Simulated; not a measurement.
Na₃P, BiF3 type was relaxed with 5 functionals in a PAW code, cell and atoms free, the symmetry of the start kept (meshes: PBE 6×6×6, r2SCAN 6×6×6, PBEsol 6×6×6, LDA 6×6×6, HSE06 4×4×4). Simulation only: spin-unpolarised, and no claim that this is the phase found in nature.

The PBEsol result:
```yaml
crystal:
  lattice:
    - [0.00000, 3.46173, 3.46173]
    - [3.46173, 0.00000, 3.46173]
    - [3.46173, 3.46173, 0.00000]
  atoms:
    - { symbol: Na, position: [0.25000, 0.25000, 0.25000] }
    - { symbol: Na, position: [0.75000, 0.75000, 0.75000] }
    - { symbol: Na, position: [0.50000, 0.50000, 0.50000] }
    - { symbol: P, position: [0.00000, 0.00000, 0.00000] }
```

Space group Fm-3m (No. 225), cubic; conventional cell a = 6.923 Å, 20.74 Å³ an atom. Na is surrounded by 4 Na at 3.00 Å and 4 P at 3.00 Å; Na is surrounded by 8 Na at 3.00 Å and 6 P at 3.46 Å; P is surrounded by 14 Na at 3.00–3.46 Å.

Question: What lattice does HSE06 give?

Answer: a = 6.923 Å; the volume differs by 0.0 % from PBEsol's. Na has 4 Na at 3.00 Å and 4 P at 3.00 Å; Na has 8 Na at 3.00 Å and 6 P at 3.46 Å; P has 14 Na at 3.00–3.46 Å.

Question: How does the cell change with PBE?

Answer: a = 6.991 Å; the volume differs by +3.0 % from PBEsol's. Na is surrounded by 4 Na at 3.03 Å and 4 P at 3.03 Å; Na is surrounded by 8 Na at 3.03 Å and 6 P at 3.50 Å; P is surrounded by 14 Na at 3.03–3.50 Å.

Question: Held at the r2SCAN cell, what mean stress do LDA and PBE find, and does its sign point to their own minimum?

Answer: Yes. LDA -1.53 GPa, and its relaxed volume is -5.2 % from r2SCAN's; PBE +0.94 GPa, and its relaxed volume is +3.3 % from r2SCAN's. Compression counts positive, so a positive stress asks for a larger cell.

Wall time of the runs with 4 atoms in the input: LDA single point, 2.2 s; PBE band structure, 4.2 s; LDA relaxation, 6.3 s; PBEsol relaxation, 6.5 s; PBE relaxation, 11 s; r2SCAN relaxation, 15 s; HSE06 relaxation, 53 s. They ran on 2 threads of Arm Neoverse N1. Launch command: `dft run input.yaml --threads 2 --pin off --max-ram 2211MiB --backend cpu --events-out ev --progress --plain --runs-dir out`. The times give a sense of scale, and aren't a controlled comparison. The hosts were shared, so the times are rough. The program was a development build.
